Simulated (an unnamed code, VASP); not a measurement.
# Si5H2C5O in two plane-wave programs, part 2 of 2

Aim: how closely do two programs agree when they are given the same cell, functional and k mesh? Of the first pair: The structure shown is the start of the unnamed-code relaxation below; VASP solves that cell, so the two are compared at the walk's first step.

VASP 6.6.1 and the unnamed code.

So far. Step 3 (VASP: single point, PBE, start cell, pair 1): The run ends at a pressure of -1.03 GPa, with forces up to 2.8 eV/Å.

**4. Differences**

Known differences besides the potentials themselves: the unnamed code cuts the interaction across the vacuum, VASP repeats the sheet with a dipole correction (LDIPOL); the cutoff is 420 eV in the unnamed code and 520 eV in VASP. Total energies have different zeros and are not compared.

Forces on 7 of the 13 atoms, those with the largest forces and the largest differences (eV/Å; atoms numbered as in POSCAR):

```tsv
atom	unnamed code x, y, z	VASP x, y, z
C1	0.000, 0.000, 0.691	0.000, 0.000, 0.714
C2	0.000, 0.000, -0.046	0.000, 0.000, -0.049
C5	0.031, -0.088, 0.445	0.031, -0.088, 0.446
Si6	0.000, 0.000, -0.615	0.000, 0.000, -0.610
Si10	0.263, 0.011, 2.256	0.250, 0.011, 2.219
H12	0.414, -0.001, -0.036	0.497, -0.001, 0.031
O13	-0.740, 0.111, -2.641	-0.810, 0.112, -2.670
```

The forces differ by 23 meV/Å r.m.s., which is 3.8 % of the r.m.s. force of 0.602 eV/Å (both taken over all components). Where the cell holds vacuum, a pressure given here is an average over it and none of the material.

**5. The unnamed code: relaxation, PBE**

This run makes the geometry at which the two programs are then compared.

The structure compared here is the end of the unnamed-code relaxation.

This is the run of step 2 again, met here at its other cell.

**6. VASP: single point, PBE, relaxed atoms in a fixed cell, pair 2**

The same cell, functional, mesh and smearing now go to VASP, with its own data sets.

INCAR

```
SYSTEM = Si5H2C5O
PREC = Accurate
ENCUT = 520
EDIFF = 1E-06
NELM = 120
ISMEAR = 0
SIGMA = 0.03
LREAL = .FALSE.
ALGO = Normal
GGA = PE
NBANDS = 37
LORBIT = 11
LWAVE = .FALSE.
LCHARG = .FALSE.
ISIF = 2
LDIPOL = .TRUE.
IDIPOL = 3
DIPOL = 0.5 0.5 0.282
LVHAR = .TRUE.
LASPH = .TRUE.
GGA_COMPAT = .FALSE.
EFERMI = MIDGAP
NELMDL = -8
KPAR = 4
```

POSCAR

```
Si5H2C5O
1.0
    3.0968445432      0.0000000000      0.0000000000
   -1.5484222716      2.6819455858      0.0000000000
    0.0000000000      0.0000000000     51.8672117929
C Si H O
5 5 2 1
Direct
    0.0000000000      0.0000000000      0.1661722508
    0.3333979393      0.6667354881      0.2148605345
    0.6667794005      0.3334780286      0.2636097282
    0.0001000812      0.0002682696      0.3123580397
    0.3320965726      0.6683688991      0.3612079903
    0.3333330000      0.6666670000      0.1783598859
    0.6667404777      0.3334126505      0.2270515126
    0.0001151261      0.0001621841      0.2757971675
    0.3334040388      0.6669796531      0.3245523228
    0.6639548896      0.3365356004      0.3729971155
    0.0000000000      0.0000000000      0.1449173022
    0.8031709404      0.1983157343      0.4136285719
    0.6406605628      0.3599966505      0.4050677096
```

KPOINTS

```
Automatic mesh
0
Gamma
10 10 1
0 0 0
```

The projector-augmented-wave data sets are C, Si, H and O (PBE family, release 64).

Run with:

```sh
mpirun -np 4 vasp_std
```

Numbers of over 12 decimals in the logs are rounded to 6 here.

What it wrote:

```text
[banner, memory and clock lines left out]
running    4 mpi-ranks, on    1 nodes
[...]
LDA part: xc-table for (Slater+PW92), standard interpolation
|                                                                             |
|           W    W    AA    RRRRR   N    N  II  N    N   GGGG   !!!           |
|           W    W   A  A   R    R  NN   N  II  NN   N  G    G  !!!           |
|           W    W  A    A  R    R  N N  N  II  N N  N  G       !!!           |
|           W WW W  AAAAAA  RRRRR   N  N N  II  N  N N  G  GGG   !            |
|           WW  WW  A    A  R   R   N   NN  II  N   NN  G    G                |
|           W    W  A    A  R    R  N    N  II  N    N   GGGG   !!!           |
|                                                                             |
|     One of the lattice vectors is very long (>50 A), but AMIN is rather     |
|     large. This can spoil convergence since charge sloshing might occur     |
|     along the long lattice vector. If problems with convergence are         |
|     observed, try to decrease AMIN to a smaller value (e.g. 0.01).          |
|     Note: This warning only applies if the self-consistency cycle is        |
|     used.                                                                   |
|                                                                             |

 POSCAR, INCAR and KPOINTS ok, starting setup
[...]
entering main loop
       N       E                     dE             d eps       ncg     rms          rms(c)
DAV:   1     0.355390571197E+03    0.35539E+03   -0.17785E+04  3912   0.993E+02
DAV:   2    -0.454347909164E+02   -0.40083E+03   -0.37805E+03  5649   0.230E+02
DAV:   3    -0.991584030123E+02   -0.53724E+02   -0.53073E+02  4696   0.853E+01
DAV:   4    -0.101495867705E+03   -0.23375E+01   -0.23281E+01  5093   0.215E+01
[...]
DAV:  27    -0.904666184262E+02   -0.28224E-05   -0.48064E-08  3412   0.804E-04    0.310E-04
DAV:  28    -0.904666212717E+02   -0.28455E-05   -0.84449E-08  3248   0.126E-03    0.306E-04
DAV:  29    -0.904666216896E+02   -0.41799E-06   -0.16946E-08  3616   0.755E-04
   1 F= -.90466622E+02 E0= -.90466622E+02  d E =0.000000E+00
```

Hardware: 4 MPI ranks of Intel Xeon Platinum 8259CL at 2.50GHz (Skylake/Cascade Lake), shared host.

From OUTCAR (step 6):

```text
  Total        0.3088929      0.3804627     -0.3231970      0.0654548     -0.0334407      0.0448235
  in kB        1.1488311      1.4150129     -1.2020311      0.2434390     -0.1243725      0.1667071
  external PRESSURE =       0.4539377 kB  Pullay stress =       0.0000000 kB

 POSITION                                       TOTAL-FORCE (eV/Angst)
 -----------------------------------------------------------------------------------
      0.00000      0.00000      8.61889        -0.000060     -0.000056      0.710043
      0.00009      1.78815     11.14422        -0.000004     -0.000018     -0.002664
      1.54855      0.89437     13.67270         0.000016     -0.000002      0.000012
     -0.00011      0.00072     16.20114        -0.000014     -0.000048      0.000115
     -0.00647      1.79253     18.73485         0.000955     -0.000627     -0.002138
     -0.00000      1.78796      9.25103         0.000356      0.000574     -0.660011
      1.54853      0.89419     11.77653        -0.000025     -0.000025     -0.000067
      0.00011      0.00043     14.30483        -0.000031     -0.000076      0.000041
     -0.00027      1.78880     16.83362        -0.000233      0.000055     -0.002579
      1.53507      0.90257     19.34632        -0.013918      0.007920     -0.052517
      0.00000      0.00000      7.51646         0.000062      0.000089     -0.047959
      2.18022      0.53187     21.45376         0.057735     -0.033447      0.071952
      1.42660      0.96549     21.00973        -0.044839      0.025660     -0.014228
 -----------------------------------------------------------------------------------
    total drift:                               -0.000042     -0.000000     -0.000052

  FREE ENERGIE OF THE ION-ELECTRON SYSTEM (eV)
  ---------------------------------------------------
  free  energy   TOTEN  =       -90.4666216896 eV

  energy  without entropy=      -90.4666216896  energy(sigma->0) =      -90.46662169

[... 1 part as in an earlier step ...]

[... 2 further parts left out ...]
[key lines of the parts left out:]
E-fermi :  -0.6000
```

The run ends at a pressure of 0.05 GPa, with forces up to 0.71 eV/Å.

**7. Differences**

Compared:

```tsv
quantity	unnamed code	VASP	difference
gap on the k mesh (eV)	1.739	1.737	+0.002
```

Forces on 7 of the 13 atoms, those with the largest forces and the largest differences (eV/Å; atoms numbered as in POSCAR):

```tsv
atom	unnamed code x, y, z	VASP x, y, z
C1	0.000, 0.000, 0.687	0.000, 0.000, 0.710
C2	0.000, 0.000, 0.000	0.000, 0.000, -0.003
Si6	0.000, 0.001, -0.665	0.000, 0.001, -0.660
Si10	0.000, 0.000, 0.000	-0.014, 0.008, -0.053
H11	0.000, 0.000, -0.022	0.000, 0.000, -0.048
H12	0.000, 0.000, 0.000	0.058, -0.033, 0.072
O13	0.000, 0.000, 0.000	-0.045, 0.026, -0.014
```

The forces differ by 21 meV/Å r.m.s., which is 13.2 % of the r.m.s. force of 0.157 eV/Å (both taken over all components). A gap on the mesh is an upper bound, since the band edges may lie between its points. Where the cell holds vacuum, a pressure given here is an average over it and none of the material.

**8. What came out**

```yaml
r_m_s_force_difference_single_point_pbe_start_cell_pair_1: 3.8 % of the r.m.s. force
r_m_s_force_difference_single_point_pbe_relaxed_atoms_in_a_fixed_cell_pair_2: 21 meV/Å
```

In words: The r.m.s. force difference is 21 meV/Å (single point, PBE, relaxed atoms in a fixed cell, pair 2), beyond the 12 meV/Å picked in this series as the mark of a large difference. What causes the difference of the single point, PBE, start cell, pair 1 pair stays open here. What causes the difference of the single point, PBE, relaxed atoms in a fixed cell, pair 2 pair stays open here. Such differences can come from data sets, numerical settings and the points named under the comparisons, not from the functional's error against experiment.

[Lines on the potential files, build, host, timing and source positions are cut from VASP's logs without a mark.]

[Logs are printed without paths, hosts, clocks, repeated set-up lines and the standing remarks that a program may print on its own settings, such as how far it seeks lower states.]

[Hosts, paths, dates, database ids (printed as entryN), source tags and the programs' standing remarks are cut or masked in the printed files.]

[VASP runs that did not converge can be left out without a line of their own.]
